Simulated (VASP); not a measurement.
# Au: spin susceptibility from a Zeeman field

Au, Im-3m (no. 229), 1 atom in the cell. LDA, Zeeman field on the spins; PAW potentials Au (LDA set).

BEXT (eV): 0.005.

## Input

INCAR.step1:
```
PREC = Accurate
ENCUT = 600
EDIFF = 1E-8
NELM = 200
ALGO = Normal
ISMEAR = -5
SIGMA = 0.1
LREAL = False
LASPH = True
LMAXMIX = 4
LORBIT = 11
LWAVE = False
LCHARG = True
GGA = CA
VOSKOWN = 1
ISPIN = 2
MAGMOM = 1*0
NBANDS = 12
```

INCAR.step2, as INCAR.step1 but for:
```
- LCHARG = True
+ LCHARG = False
+ BEXT = -0.005
+ ICHARG = 11
```

INCAR.step3, as INCAR.step2 but for:
```
- BEXT = -0.005
+ BEXT = 0.005
```

INCAR.step4, as INCAR.step3 but for:
```
- BEXT = 0.005
- ICHARG = 11
+ BEXT = -0.005
+ ICHARG = 1
```

INCAR.step5, as INCAR.step4 but for:
```
- BEXT = -0.005
+ BEXT = 0.005
```

KPOINTS:
```
Automatic mesh
0
Gamma
  36 36 36
  0 0 0
```

POSCAR:
```
Au
1.0
   -1.6572690000      1.6572690000      1.6572690000
    1.6572690000     -1.6572690000      1.6572690000
    1.6572690000      1.6572690000     -1.6572690000
Au
1
Direct
    0.0000000000      0.0000000000      0.0000000000
```

Commands (each step's output is kept before the next begins):
```
cat potpaw_LDA.64/Au/POTCAR > POTCAR
cp INCAR.step1 INCAR
mpirun -np 4 vasp_std > vasp.out
cp INCAR.step2 INCAR
mpirun -np 4 vasp_std > vasp.out
cp INCAR.step3 INCAR
mpirun -np 4 vasp_std > vasp.out
cp INCAR.step4 INCAR
mpirun -np 4 vasp_std > vasp.out
cp INCAR.step5 INCAR
mpirun -np 4 vasp_std > vasp.out
```

## Result

- Spin response (muB per atom per eV): 0.32
- Stoner enhancement: 1.08
- Spin susceptibility (1e-6 emu per mole of atoms): 10

Spin moment in the field:

| BEXT (eV) | Density fixed (muB) | Density relaxed (muB) |
|---|---|---|
| -0.005 | 0.0015 | 0.0016 |
| 0.005 | -0.0015 | -0.0016 |

BEXT raises the spin-up levels and lowers the spin-down ones by its value.

Limits: Spin-orbit coupling isn't included.

VASP 6.6.1 took 606 s on 4 cores (Intel Xeon Platinum 8259CL @ 2.50GHz (Skylake/Cascade Lake)), a shared host.
